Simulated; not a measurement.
# ThSi (FeB type): zero-pressure volume and bulk modulus with PBE + D3(BJ)

An exercise on one series of results from a longer session: the logs are not shown, and one member is left open.

Program: an electronic-structure code. Level of theory: DFT PBE + D3(BJ), scalar-relativistic, plane waves, PAW. These are calculated values, not measurements.

2 further runs of the same task are left out: 1 that didn't finish, 1 set aside as unsound or not needed.

## The system as given

Symmetry: Pnma, No. 62, orthorhombic system. Conventional cell: a = 7.927 Å, b = 4.129 Å, c = 5.884 Å, α = 90.00°, β = 90.00°, γ = 90.00°. Th (site symmetry m) has 7 Si at 3.04 to 3.22 Å as nearest neighbours. Si (site symmetry m) is surrounded by 2 Si at 2.64 Å and 7 Th at 3.04 to 3.22 Å.

Coordinates:

```xyz
8
Lattice="7.9268 0.0000 0.0000 0.0000 4.1294 0.0000 0.0000 0.0000 5.8844" Properties=species:S:1:pos:R:3 pbc="T T T"
Th    6.5069    1.0324    0.7242
Th    2.5435    1.0324    2.2180
Th    1.4200    3.0971    5.1602
Th    5.3834    3.0971    3.6664
Si   -0.3102    1.0324    3.7040
Si    3.6532    1.0324    5.1226
Si    8.2370    3.0971    2.1804
Si    4.2736    3.0971    0.7618
```

At PBE, an earlier run found 0.97 GPa for this cell of 24.077 Å³/atom (4×6×4 mesh), metallic.

Set-up of the first run:

File input.yaml:

```yaml
crystal:
  lattice:
    - [7.9268355902, 0.0, 0.0]
    - [0.0, 4.1294206873, 0.0]
    - [0.0, 0.0, 5.8843672868]
  atoms:
    - { symbol: Th, position: [0.8208663192, 0.25, 0.1230701664] }
    - { symbol: Th, position: [0.3208663192, 0.25, 0.3769298336] }
    - { symbol: Th, position: [0.1791336808, 0.75, 0.8769298336] }
    - { symbol: Th, position: [0.6791336808, 0.75, 0.6230701664] }
    - { symbol: Si, position: [-0.039133456, 0.25, 0.629458222] }
    - { symbol: Si, position: [0.460866544, 0.25, 0.870541778] }
    - { symbol: Si, position: [1.039133456, 0.75, 0.370541778] }
    - { symbol: Si, position: [0.539133456, 0.75, 0.129458222] }
basis:
  ecutwfc: 420
  ecutrho_ratio: 4
kpoints:
  mp_grid: { grid: [4, 6, 4] }
hamiltonian:
  xc: pbe
  dispersion: d3bj
scf:
  occupations: { method: gaussian, width: 0.05 }
output:
  forces: true
  stress: true
  eigenvalues: true
relax:
  f_tol: 0.02
  max_steps: 40
  cell: { stress_tol: 0.2, fix: [volume] }
```

Run with:

```
dft run input.yaml --threads 8 --pin off --max-ram 12288MiB --backend cpu --events-out ev --progress --plain --runs-dir out
```

Among the steps run: At the given cell; Stepping to 23.729 Å³/atom; Stepping to 23.543 Å³/atom; Volume × 0.98 of the new zero; Volume × 1.02 of the new zero; Volume × 1.04 of the new zero; Volume × 1.06 of the new zero.

One table of the session follows, with a row left open; its other results are not shown here.

It belongs to the step «Energy and pressure against volume». 

```
volume (Å³/atom)  energy (meV/atom)  pressure (GPa)
          23.072               3.12            2.13
          23.543               0.00            0.04
          24.013               2.86           -1.93
          24.484                  ?               ?
          24.955              24.23           -5.23
```

**Question.** Estimate the row for volume (Å³/atom) = 24.484.

Worked estimate for «energy (meV/atom)». A straight line through the neighbours (24.013, 2.86) and (24.955, 24.23) gives 2.86 + (24.23 − 2.86) × (24.484 − 24.013) / (24.955 − 24.013) = 13.55; a parabola fitted to 3 rows on both sides gives 10.94.

**Answer.** energy (meV/atom): 11.14; pressure (GPa): -3.66. In «energy (meV/atom)» the line misses by +2.41 and the parabola by -0.20.

Timing: 8 of the runs behind this (inputs of 8 atoms) took 6.8 to 49 s of wall time each (median 18 s), on 8 threads of Arm Neoverse V1. Of these: PBE fixed-volume relaxation, 49 s. The hosts were shared, so the times are rough. The program was a development build.
